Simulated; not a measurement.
# Y on Mg(0001): change of the work function, part 2 of 3

How does Y on the fcc site change the work function of Mg(0001) as the layer fills?

Plane-wave DFT, PBE, built-in PAW.

So far, work function, upper face (eV): step 2 (the clean slab) 3.79.

**3. The covered slab, k-mesh 4×4×1, coverage 0.111 ML**

System of this step: Y/Mg(0001). The cell holds 37 atoms: 36 Mg and 1 Y. Its edges and angles: a = 9.630 Å, b = 9.630 Å, c = 28.710 Å, α = 90.0°, β = 90.0°, γ = 60.0°. Vacuum lies along c.

The clean slab as it ended is repeated in the plane and the adsorbate is set on one face; the cell's size fixes the coverage, and the k-mesh shrinks with it to keep the sampling density about even. Adsorbate and upper layers relax, since the dipole depends on the height.

input.yaml

```yaml
crystal:
  lattice:
    - [9.6299999999, 0.0, 0.0]
    - [4.815, 8.3398246384, 0.0]
    - [0.0, 0.0, 28.7098244085]
  atoms:
    - { symbol: Mg, position: [0.2222222222, 0.2222222222, 0.3134815411] }
    - { symbol: Mg, position: [0.0, 0.0, 0.4042699751] }
    - { symbol: Mg, position: [0.2222222222, 0.2222222222, 0.4952359608] }
    - { symbol: Mg, position: [0.0, 0.0, 0.5868460408] }
    - { symbol: Mg, position: [0.2222222222, 0.5555555556, 0.3134815411] }
    - { symbol: Mg, position: [0.0, 0.3333333333, 0.4042699751] }
    - { symbol: Mg, position: [0.2222222222, 0.5555555556, 0.4952359608] }
    - { symbol: Mg, position: [0.0, 0.3333333333, 0.5868460408] }
    - { symbol: Mg, position: [0.2222222222, 0.8888888889, 0.3134815411] }
    - { symbol: Mg, position: [0.0, 0.6666666667, 0.4042699751] }
    - { symbol: Mg, position: [0.2222222222, 0.8888888889, 0.4952359608] }
    - { symbol: Mg, position: [0.0, 0.6666666667, 0.5868460408] }
    - { symbol: Mg, position: [0.5555555556, 0.2222222222, 0.3134815411] }
    - { symbol: Mg, position: [0.3333333333, 0.0, 0.4042699751] }
    - { symbol: Mg, position: [0.5555555556, 0.2222222222, 0.4952359608] }
    - { symbol: Mg, position: [0.3333333333, 0.0, 0.5868460408] }
    - { symbol: Mg, position: [0.5555555556, 0.5555555556, 0.3134815411] }
    - { symbol: Mg, position: [0.3333333333, 0.3333333333, 0.4042699751] }
    - { symbol: Mg, position: [0.5555555556, 0.5555555556, 0.4952359608] }
    - { symbol: Mg, position: [0.3333333333, 0.3333333333, 0.5868460408] }
    - { symbol: Mg, position: [0.5555555556, 0.8888888889, 0.3134815411] }
    - { symbol: Mg, position: [0.3333333333, 0.6666666667, 0.4042699751] }
    - { symbol: Mg, position: [0.5555555556, 0.8888888889, 0.4952359608] }
    - { symbol: Mg, position: [0.3333333333, 0.6666666667, 0.5868460408] }
    - { symbol: Mg, position: [0.8888888889, 0.2222222222, 0.3134815411] }
    - { symbol: Mg, position: [0.6666666667, 0.0, 0.4042699751] }
    - { symbol: Mg, position: [0.8888888889, 0.2222222222, 0.4952359608] }
    - { symbol: Mg, position: [0.6666666667, 0.0, 0.5868460408] }
    - { symbol: Mg, position: [0.8888888889, 0.5555555556, 0.3134815411] }
    - { symbol: Mg, position: [0.6666666667, 0.3333333333, 0.4042699751] }
    - { symbol: Mg, position: [0.8888888889, 0.5555555556, 0.4952359608] }
    - { symbol: Mg, position: [0.6666666667, 0.3333333333, 0.5868460408] }
    - { symbol: Mg, position: [0.8888888889, 0.8888888889, 0.3134815411] }
    - { symbol: Mg, position: [0.6666666667, 0.6666666667, 0.4042699751] }
    - { symbol: Mg, position: [0.8888888889, 0.8888888889, 0.4952359608] }
    - { symbol: Mg, position: [0.6666666667, 0.6666666667, 0.5868460408] }
    - { symbol: "Y", position: [0.1111111111, 0.1111111111, 0.6865184589] }
kpoints:
  mp_grid: { grid: [4, 4, 1] }
hamiltonian:
  xc: pbe
scf:
  occupations: { method: fermi_dirac, width: 0.1 }
  convergence: { dr2_threshold: 1.0e-08 }
efield:
  axis: 3
  dipole_correction: true
  ramp_position: 0.97
  ramp_width: 0.06
relax:
  f_tol: 0.02
  max_steps: 60
  constraints:
    - { sites: [0, 1, 4, 5, 8, 9, 12, 13, 16, 17, 20, 21, 24, 25, 28, 29, 32, 33] }
output:
  write_potential: true
  write_density: true
  volumetric_format: npy
```

The run is started by

```sh
> dft run input.yaml --threads 4 --pin off --max-ram 16384MiB --backend cpu --events-out ev --progress --plain --runs-dir out
```

Numbers of over 12 decimals in the logs are rounded to 6 here.

Log:

```text
[...]
Crystal: 37 atoms, lattice volume = 2305.758 Å³
Basis set: ecut = 420 eV, 44945 PW (Γ), exchange–correlation on 144×144×384 points (8 copies of the dense FFT grid, shifted against one another)
Bands: 223, of which v1, the nominal top of the filled ones, is band 186 counted from 1 (185 counted from 0)
Symmetry: 6 space group operations
[...]
k-points: 4 of 16 (time reversal used)
[...]
SCF iter   1: F=—  HF=-73097.971263 eV  |F-HF|=—  |Δ(HF+E_count)|=         —  Δρ=1.06e-3  dr2=9.79e-2  ethr=1.77e-3  p=0.345 e·Å  D=2.71e-2 V/Å  ΔV_dip=-0.78 eV  dr2_dipole=2.39e-3  V_vac-E_F(+/−)=3.00/3.78 eV  ⟨swp⟩=17.0  Hψ=5414  notcnv=0  defer=2
[...]
SCF iter   9: F=-73097.964493 eV  HF=-73097.964493 eV  |F-HF|=3.35e-10  |Δ(HF+E_count)|=   8.92e-9  Δρ=1.83e-7  dr2=2.23e-9  ethr=2.70e-12  p=0.317 e·Å  D=2.49e-2 V/Å  ΔV_dip=-0.72 eV  dr2_dipole=1.56e-11  V_vac-E_F(+/−)=3.03/3.74 eV  ⟨swp⟩=10.0  Hψ=4602  notcnv=0
SCF 1 converged in 9 iterations: F = -73097.964493 eV  dr2 = 2.23e-9
[...]
relax step   1: F+E_penalty+E_count = -73097.96449302 eV  Δ(F+E_penalty+E_count) = +0.000e0 eV  max|allowed force component| = 9.801e-1 eV/Å  Δτ_max = 0.0000 Å  (9 SCF iters, accepted)
[...]
SCF iter   9: F=-73098.129716 eV  HF=-73098.129716 eV  |F-HF|=1.16e-9  |Δ(HF+E_count)|=   1.18e-8  Δρ=1.44e-7  dr2=5.65e-10  ethr=2.70e-12  p=0.348 e·Å  D=2.73e-2 V/Å  ΔV_dip=-0.78 eV  dr2_dipole=1.15e-11  V_vac-E_F(+/−)=2.95/3.74 eV  ⟨swp⟩=9.2  Hψ=5054  notcnv=0
SCF 2 converged in 9 iterations: F = -73098.129716 eV  dr2 = 5.65e-10
[...]
relax step   2: F+E_penalty+E_count = -73098.12971638 eV  Δ(F+E_penalty+E_count) = -1.652e-1 eV  max|allowed force component| = 7.281e-1 eV/Å  Δτ_max = 0.1984 Å  (9 SCF iters, accepted)
SCF iter   1: F=—  HF=-73098.248768 eV  |F-HF|=—  |Δ(HF+E_count)|=         —  Δρ=1.55e-3  dr2=1.60e-1  ethr=1.41e-4  p=0.348 e·Å  D=2.73e-2 V/Å  ΔV_dip=-0.78 eV  dr2_dipole=1.37e-2  V_vac-E_F(+/−)=2.96/3.75 eV  ⟨swp⟩=4.8  Hψ=1828  notcnv=0
[...]
SCF iter   9: F=-73098.227460 eV  HF=-73098.227460 eV  |F-HF|=6.64e-9  |Δ(HF+E_count)|=   1.00e-8  Δρ=2.24e-7  dr2=1.84e-9  ethr=2.70e-12  p=0.379 e·Å  D=2.97e-2 V/Å  ΔV_dip=-0.85 eV  dr2_dipole=2.18e-11  V_vac-E_F(+/−)=2.88/3.73 eV  ⟨swp⟩=9.0  Hψ=5042  notcnv=0
SCF 3 converged in 9 iterations: F = -73098.227460 eV  dr2 = 1.84e-9
relax step   3: F+E_penalty+E_count = -73098.22745955 eV  Δ(F+E_penalty+E_count) = -9.774e-2 eV  max|allowed force component| = 1.507e-1 eV/Å  Δτ_max = 0.1947 Å  (9 SCF iters, accepted)
[...]
relax step   4: F+E_penalty+E_count = -73098.28732794 eV  Δ(F+E_penalty+E_count) = -5.987e-2 eV  max|allowed force component| = 4.092e-2 eV/Å  Δτ_max = 0.1942 Å  (9 SCF iters, accepted)
[...]
relax step   5: F+E_penalty+E_count = -73098.29211892 eV  Δ(F+E_penalty+E_count) = -4.791e-3 eV  max|allowed force component| = 7.872e-2 eV/Å  Δτ_max = 0.0731 Å  (9 SCF iters, accepted)
SCF iter   1: F=—  HF=-73098.296347 eV  |F-HF|=—  |Δ(HF+E_count)|=         —  Δρ=2.16e-4  dr2=3.11e-3  ethr=3.05e-5  p=0.383 e·Å  D=3.01e-2 V/Å  ΔV_dip=-0.86 eV  dr2_dipole=1.76e-5  V_vac-E_F(+/−)=2.87/3.74 eV  ⟨swp⟩=3.2  Hψ=1594  notcnv=0  defer=1
[...]
SCF iter   8: F=-73098.296425 eV  HF=-73098.296425 eV  |F-HF|=7.57e-10  |Δ(HF+E_count)|=   1.67e-8  Δρ=1.32e-7  dr2=1.04e-9  ethr=2.70e-12  p=0.384 e·Å  D=3.02e-2 V/Å  ΔV_dip=-0.87 eV  dr2_dipole=4.88e-13  V_vac-E_F(+/−)=2.87/3.73 eV  ⟨swp⟩=9.0  Hψ=4362  notcnv=0
SCF 6 converged in 8 iterations: F = -73098.296425 eV  dr2 = 1.04e-9
relax step   6: F+E_penalty+E_count = -73098.29642498 eV  Δ(F+E_penalty+E_count) = -4.306e-3 eV  max|allowed force component| = 1.418e-2 eV/Å  Δτ_max = 0.0290 Å  (8 SCF iters, accepted)
NSCF: frozen V_eff on 4 k-points
[...]
SCF converged after 8 iterations
Free energy (F): -73098.296425 eV
[...]
Internal energy: -73097.621234 eV  (E = F + TS)
E sigma→0 (E₀):  -73097.958829 eV
Entropy (-TS):   -0.675191 eV (-18.248 meV/atom)
Fermi energy:    0.149335 eV
Dipole field:    D = 0.030168 V/Å  (p = 0.384415 e·Å, saw-weighted, corrected)
Work function:   Φ+ = 2.8687 eV   Φ− = 3.7348 eV
[...]
--- Forces (eV/Å), atoms counted from 1 ---
  atom   1  Mg     0.00283905     0.00163913    -0.03270367
  atom   2  Mg    -0.01276860    -0.00737195    -0.00498745
  atom   3  Mg     0.00220336     0.00127211     0.00523439
  atom   4  Mg    -0.00159568    -0.00092126    -0.00758910
  atom   5  Mg     0.00865308    -0.00499586    -0.01590790
  atom   6  Mg     0.00000000     0.01474391    -0.00498745
  atom   7  Mg    -0.00166511     0.00096135     0.00339472
  atom   8  Mg     0.00000000     0.00184253    -0.00758910
  atom   9  Mg    -0.00000000    -0.00327826    -0.03270367
  atom  10  Mg     0.03058336    -0.01765731     0.01498817
  atom  11  Mg    -0.00000000    -0.00254422     0.00523439
  atom  12  Mg    -0.00265712     0.00153409    -0.00261394
  atom  13  Mg     0.00000000     0.00999172    -0.01590790
  atom  14  Mg     0.01276860    -0.00737195    -0.00498745
  atom  15  Mg    -0.00000000    -0.00192270     0.00339472
  atom  16  Mg     0.00159568    -0.00092126    -0.00758910
  atom  17  Mg    -0.00865308    -0.00499586    -0.01590790
  atom  18  Mg     0.05618246     0.03243696     0.05181498
  atom  19  Mg     0.00166511     0.00096135     0.00339472
  atom  20  Mg     0.00021398     0.00012354    -0.00191750
  atom  21  Mg     0.01164341    -0.00672232    -0.02039110
  atom  22  Mg    -0.00000000    -0.06487391     0.05181498
  atom  23  Mg     0.00051954    -0.00029996     0.00594856
  atom  24  Mg    -0.00000000    -0.00024709    -0.00191750
  atom  25  Mg    -0.00283905     0.00163913    -0.03270367
  atom  26  Mg     0.00000000     0.03531462     0.01498817
  atom  27  Mg    -0.00220336     0.00127211     0.00523439
  atom  28  Mg    -0.00000000    -0.00306818    -0.00261394
  atom  29  Mg     0.00000000     0.01344465    -0.02039110
  atom  30  Mg    -0.05618246     0.03243696     0.05181498
  atom  31  Mg     0.00000000     0.00059992     0.00594856
  atom  32  Mg    -0.00021398     0.00012354    -0.00191750
  atom  33  Mg    -0.01164341    -0.00672232    -0.02039110
  atom  34  Mg    -0.03058336    -0.01765731     0.01498817
  atom  35  Mg    -0.00051954    -0.00029996     0.00594856
  atom  36  Mg     0.00265712     0.00153409    -0.00261394
  atom  37  Y      0.00000000    -0.00000000     0.01417775
  max |Σ_I F_I| component: 1.17e-5 eV/Å
--- Band table (eV) ---
  k-point 0: bands = [... 182 lower, -0.1608, 0.2786, 0.3241, 0.3241, 0.4213, 0.4692, 0.4692, 0.5145, ... 33 higher]
  k-point 1: bands = [... 182 lower, -0.0448, 0.0015, 0.1399, 0.1479, 0.3780, 0.4717, 0.4813, 0.6042, ... 33 higher]
  k-point 2: bands = [... 182 lower, 0.1035, 0.1557, 0.1995, 0.2291, 0.2566, 0.3359, 0.3379, 0.3648, ... 33 higher]
  k-point 3: bands = [... 182 lower, -0.3349, -0.2969, -0.2288, -0.0870, 0.0615, 0.1182, 0.4463, 0.4877, ... 33 higher]
--- Relaxed structure (6 steps of the walk, 6 accepted, 0 SCFs on fresh bases) ---
  F+E_penalty+E_count = -73098.29642498 eV   max|allowed force component| = 1.418e-2 eV/Å
  atoms:
    - { symbol: Mg, position: [0.222222, 0.222222, 0.3134815411] }
    - { symbol: Mg, position: [1.1111101403313757e-11, 1.1111101403313757e-11, 0.4042699751] }
    - { symbol: Mg, position: [0.224056, 0.224056, 0.493021] }
    - { symbol: Mg, position: [-0.004749, -0.004749, 0.579377] }
    - { symbol: Mg, position: [0.222222, 0.555556, 0.3134815411] }
    - { symbol: Mg, position: [1.1111084274872951e-11, 0.333333, 0.4042699751] }
    - { symbol: Mg, position: [0.223154, 0.555090, 0.497651] }
    - { symbol: Mg, position: [-0.004749, 0.342831, 0.579377] }
    - { symbol: Mg, position: [0.222222, 0.888889, 0.3134815411] }
    - { symbol: Mg, position: [-2.2222224060897133e-11, 0.666667, 0.4042699751] }
    - { symbol: Mg, position: [0.224056, 0.885221, 0.493021] }
    - { symbol: Mg, position: [-0.00179131, 0.667562, 0.587785] }
    - { symbol: Mg, position: [0.555556, 0.222222, 0.3134815411] }
    - { symbol: Mg, position: [0.333333, 1.1111101403313757e-11, 0.4042699751] }
    - { symbol: Mg, position: [0.555090, 0.223154, 0.497651] }
    - { symbol: Mg, position: [0.342831, -0.004749, 0.579377] }
    - { symbol: Mg, position: [0.555556, 0.555556, 0.3134815411] }
    - { symbol: Mg, position: [0.333333, 0.333333, 0.4042699751] }
    - { symbol: Mg, position: [0.555090, 0.555090, 0.497651] }
    - { symbol: Mg, position: [0.329671, 0.329671, 0.592189] }
    - { symbol: Mg, position: [0.555556, 0.888889, 0.3134815411] }
    - { symbol: Mg, position: [0.333333, 0.666667, 0.4042699751] }
    - { symbol: Mg, position: [0.558955, 0.887189, 0.493353] }
    - { symbol: Mg, position: [0.329671, 0.673992, 0.592189] }
    - { symbol: Mg, position: [0.888889, 0.222222, 0.3134815411] }
    - { symbol: Mg, position: [0.666667, -2.2222234688031943e-11, 0.4042699751] }
    - { symbol: Mg, position: [0.885221, 0.224056, 0.493021] }
    - { symbol: Mg, position: [0.667562, -0.00179131, 0.587785] }
    - { symbol: Mg, position: [0.888889, 0.555556, 0.3134815411] }
    - { symbol: Mg, position: [0.666667, 0.333333, 0.4042699751] }
    - { symbol: Mg, position: [0.887189, 0.558955, 0.493353] }
    - { symbol: Mg, position: [0.673992, 0.329671, 0.592189] }
    - { symbol: Mg, position: [0.888889, 0.888889, 0.3134815411] }
    - { symbol: Mg, position: [0.666667, 0.666667, 0.4042699751] }
    - { symbol: Mg, position: [0.887189, 0.887189, 0.493353] }
    - { symbol: Mg, position: [0.667562, 0.667562, 0.587785] }
    - { symbol: Y, position: [0.111111, 0.111111, 0.663541] }
```

Wall time 7.7 min (4 threads of Arm Neoverse V1, shared host); peak memory 8.2 GiB; 23 min of CPU time.

Step by step:

| step | energy less that of the first step (eV) | largest force component (eV/Å) |
| --- | --- | --- |
| 1 | 0.0000 | 0.9801 |
| 2 | -0.1652 | 0.7281 |
| 3 | -0.2630 | 0.1507 |
| 4 | -0.3228 | 0.0409 |
| 5 | -0.3276 | 0.0787 |
| 6 | -0.3319 | 0.0142 |

The run keeps the 6 symmetry operations that it works with, so distortions that break them were not tested.

The atoms that moved most (Å):

```csv
atom,dx,dy,dz,length
Y37,0.000,0.000,-0.660,0.660
Mg16,0.069,-0.040,-0.214,0.229
Mg4,-0.069,-0.040,-0.214,0.229
Mg8,0.000,0.079,-0.214,0.229
Mg20,-0.053,-0.031,0.153,0.165
Mg24,0.000,0.061,0.153,0.165
Mg32,0.053,-0.031,0.153,0.165
Mg11,0.000,-0.031,-0.064,0.071
```

The relaxed structure:

```xyz
37
Lattice="9.6300 0.0000 0.0000 4.8150 8.3398 0.0000 0.0000 0.0000 28.7098" Properties=species:S:1:pos:R:3
Mg    3.2100    1.8533    9.0000
Mg    0.0000    0.0000   11.6065
Mg    3.2365    1.8686   14.1546
Mg   -0.0686   -0.0396   16.6338
Mg    4.8150    4.6332    9.0000
Mg    1.6050    2.7799   11.6065
Mg    4.8217    4.6294   14.2875
Mg    1.6050    2.8592   16.6338
Mg    6.4200    7.4132    9.0000
Mg    3.2100    5.5599   11.6065
Mg    6.4200    7.3826   14.1546
Mg    3.1971    5.5674   16.8752
Mg    6.4200    1.8533    9.0000
Mg    3.2100    0.0000   11.6065
Mg    6.4200    1.8611   14.2875
Mg    3.2786   -0.0396   16.6338
Mg    8.0250    4.6332    9.0000
Mg    4.8150    2.7799   11.6065
Mg    8.0183    4.6294   14.2875
Mg    4.7621    2.7494   17.0016
Mg    9.6300    7.4132    9.0000
Mg    6.4200    5.5599   11.6065
Mg    9.6546    7.3990   14.1641
Mg    6.4200    5.6210   17.0016
Mg    9.6300    1.8533    9.0000
Mg    6.4200    0.0000   11.6065
Mg    9.6035    1.8686   14.1546
Mg    6.4200   -0.0149   16.8752
Mg   11.2350    4.6332    9.0000
Mg    8.0250    2.7799   11.6065
Mg   11.2350    4.6616   14.1641
Mg    8.0779    2.7494   17.0016
Mg   12.8400    7.4132    9.0000
Mg    9.6300    5.5599   11.6065
Mg   12.8154    7.3990   14.1641
Mg    9.6429    5.5674   16.8752
Y     1.6050    0.9266   19.0502
```

This step gave:

| Item | Value |
| --- | --- |
| energy at zero smearing | -73097.9588 eV |
| work function, upper face | 2.869 eV |
| work function, lower face | 3.735 eV |
| dipole along the normal | 0.3844 e·Å |
| step between the vacuum levels | -0.8661 eV |

Running mean over 2.60652 Å of the planar mean; the ramp of the sawtooth is left out. Table of electron's electrostatic potential energy less the Fermi level by z:

```
z (Å)  electron's electrostatic potential energy less the Fermi level (eV)
    4                                                                 3.73
    5                                                                 3.72
    6                                                                 3.59
    7                                                                 2.56
    8                                                                -2.10
    9                                                                -4.03
   10                                                                -4.04
   11                                                                -4.02
   12                                                                -4.02
   13                                                                -4.06
   14                                                                -4.02
   15                                                                -4.00
   16                                                                -3.88
   17                                                                -4.00
   18                                                                -2.19
   19                                                                 1.13
   20                                                                 1.86
   21                                                                 2.60
   22                                                                 2.83
   23                                                                 2.86
   24                                                                 2.87
   25                                                                 2.87
```

The relaxation took 6 steps and lowered the energy by 0.33 eV; the largest force on the free atoms ends at 0.014 eV/Å.

The covered face has 2.87 eV, -0.92 eV against the clean one; the bare back face has moved by -0.06 eV, a measure of how thin the slab is.

(Part 2 of 3 ends here.)

[Logs are printed without paths, hosts, clocks, repeated set-up lines and the standing remarks that a program may print on its own settings, such as how far it seeks lower states.]

[Hosts, paths, dates, database ids (printed as entryN), source tags and the programs' standing remarks are cut or masked in the printed files.]

[Maps of the electrostatic potential energy from the program leave out the sawtooth potential of an applied field or a dipole correction, so their vacuum need not be flat; planar profiles and work functions include it.]
